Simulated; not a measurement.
The elements of this relaxed trial crystal are hidden behind letters.

```
lattice vectors (Å)
   3.1229    0.0000    0.0000
  -1.5614    2.7045    0.0000
   0.0000    0.0000    7.6857
fractional positions
X 0.0000 0.0000 0.5000
Z 0.3333 0.6667 0.1588
Z 0.6667 0.3333 0.8412
Q 0.0000 0.0000 0.0000
Q 0.6667 0.3333 0.3128
Q 0.3333 0.6667 0.6872
```

All numbers below come from DFT PBE, scalar-relativistic, plane waves, PAW. The final run on the 6-atom cell used 420 eV, a Γ-centred 12×12×6 mesh, 0.02 eV smearing and no spin polarisation.

```
Space group                                : P-3m1 (No. 164)
Conventional cell                          : a = 3.123 Å, c = 7.686 Å
Volume per atom                            : 10.82 Å³
Density                                    : 7.58 g/cm³
Energy over the elements                   : +0.189 eV/atom
Gap on the 12×12×6 mesh of the 6-atom cell : 0.33 eV
```

Energies are uncorrected and count from the elements' standard states at the same level.

Q: X is a p-block element of period 5, Z is a p-block element of period 4 and Q is a p-block element of period 2. Which elements are they?

A: X = In, Z = Ga, Q = N, so the formula is InGa2N3. Density times volume gives a mean mass of 7.58 × 10.82/1.6605 = 49.4 u per atom, and this set has 49.4 u. Around In lie 6 N at 2.31 Å; Ga has 6 N at 2.16–2.18 Å; N on a site of symmetry -3m is surrounded by 6 Ga at 2.18 Å; 1 more site not described. Other sets within the hints have nearly the same mass, so mass alone doesn't settle it; this one was computed.

Kohn–Sham gaps at this level usually fall short of measured ones. Symmetry constrained the relaxation, so the result can be a saddle point.

Wall-clock times with 6 atoms in the input, where recorded: PBE single point (2 runs), 1.9 to 7.4 s each; PBE cell relaxation (2 runs), 15 to 25 s each. They ran on one thread of Intel Xeon Platinum 8488C (Sapphire Rapids). Launch command: `dft run input.yaml --threads 1 --pin off --max-ram 2560MiB --backend cpu --events-out ev --progress --plain --runs-dir out`. The times give a sense of scale, and aren't a controlled comparison. The hosts were shared with other jobs. The program was a development build.
